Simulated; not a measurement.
These are results of DFT PBE, scalar-relativistic, plane waves, PAW, and for the lanthanide a 4f-in-core norm-conserving potential, in the program, not measurements. All cells share a 690 eV cutoff and Γ-centred k meshes spaced at most about 0.3 Å⁻¹ (about 0.25 or finer for metals, 2π included). No spin polarisation in the final relaxations.

Temperature and zero-point effects are left out.

Two forms of Tb2PbF were relaxed alike.

1.

```yaml
crystal:
  lattice:
    - [4.43316, 0.00000, 0.00000]
    - [0.00000, 4.43316, 0.00000]
    - [0.00000, 0.00000, 5.94647]
  atoms:
    - { symbol: Tb, position: [0.50000, 0.50000, 0.00000] }
    - { symbol: Tb, position: [0.00000, 0.00000, 0.00000] }
    - { symbol: Pb, position: [0.50000, 0.50000, 0.50000] }
    - { symbol: F, position: [0.00000, 0.00000, 0.50000] }
```

2.

```yaml
crystal:
  lattice:
    - [5.75276, 0.00000, 0.00000]
    - [-2.87638, 4.98204, 0.00000]
    - [0.00000, 0.00000, 4.65964]
  atoms:
    - { symbol: Tb, position: [0.33333, 0.66667, 0.00000] }
    - { symbol: Tb, position: [0.66667, 0.33333, 0.00000] }
    - { symbol: Pb, position: [0.00000, 0.00000, 0.00000] }
    - { symbol: F, position: [0.00000, 0.00000, 0.50000] }
```

Question: Which form is favoured at zero pressure, and by what margin per atom?

Answer: Cell 1 is lower, by 60 meV/atom. Cell 1 has space group P4/mmm (No. 123), 29.2 Å³/atom and no gap on its mesh; cell 2 has space group P6/mmm (No. 191), 33.4 Å³/atom and no gap. Counting Pb or Tb atoms around F (for each partner element, those within 1.25 times its shortest distance or 1.15 times the sum of covalent radii, where it is the nearest in units of that sum or under 1.3; the shortest distance is added where it exceeds 1.18 times the sum of covalent radii), cell 1 has F 2 from 3.0 Å and cell 2 has F 2. The denser one is the lower, and pressure would at first widen the difference. In cell 1, around Tb on its first site lie 2 Pb at 2.97 Å and 4 Tb at 3.13 Å; around Pb lie 2 Tb at 2.97 Å and 4 F at 3.13 Å; around F lie 2 Tb at 2.97 Å and 4 Pb at 3.13 Å; 1 more site not described. In cell 2, Tb is surrounded by 3 Tb at 3.32 Å and 3 Pb at 3.32 Å; around Pb lie 2 F at 2.33 Å and 6 Tb at 3.32 Å; around F lie 2 Pb at 2.33 Å. Both come from invented guesses. A third cell relaxed alike, in P4/mmm, lies 0.72 eV/atom below the lower of the two.

These runs have no spin–orbit coupling, which can matter for Pb. In P4/mmm, P6/mmm an odd number of valence electrons (the lanthanide is held trivalent, its 4f shell in the core) allows no gap without spin; another valence of the lanthanide, a larger cell or a magnetic state could open one. A magnetic state wasn't ruled out in cells without spin, among them P4/mmm, P6/mmm. Cells relaxed within their symmetry can be saddle points.

The lanthanide is trivalent by construction, without f bands, f moments or other valences.

Time and hardware: 3 of the runs behind this (PBE cell relaxation; inputs of 4 atoms) took 2.8 to 4.2 min of wall time each, on one thread of Intel Xeon at 2.7 GHz. Launch command: `dft run input.yaml --threads 1 --pin off --max-ram 2560MiB --backend cpu --events-out ev --progress --plain --runs-dir out`. The hosts were shared with other jobs. The program was a development build.
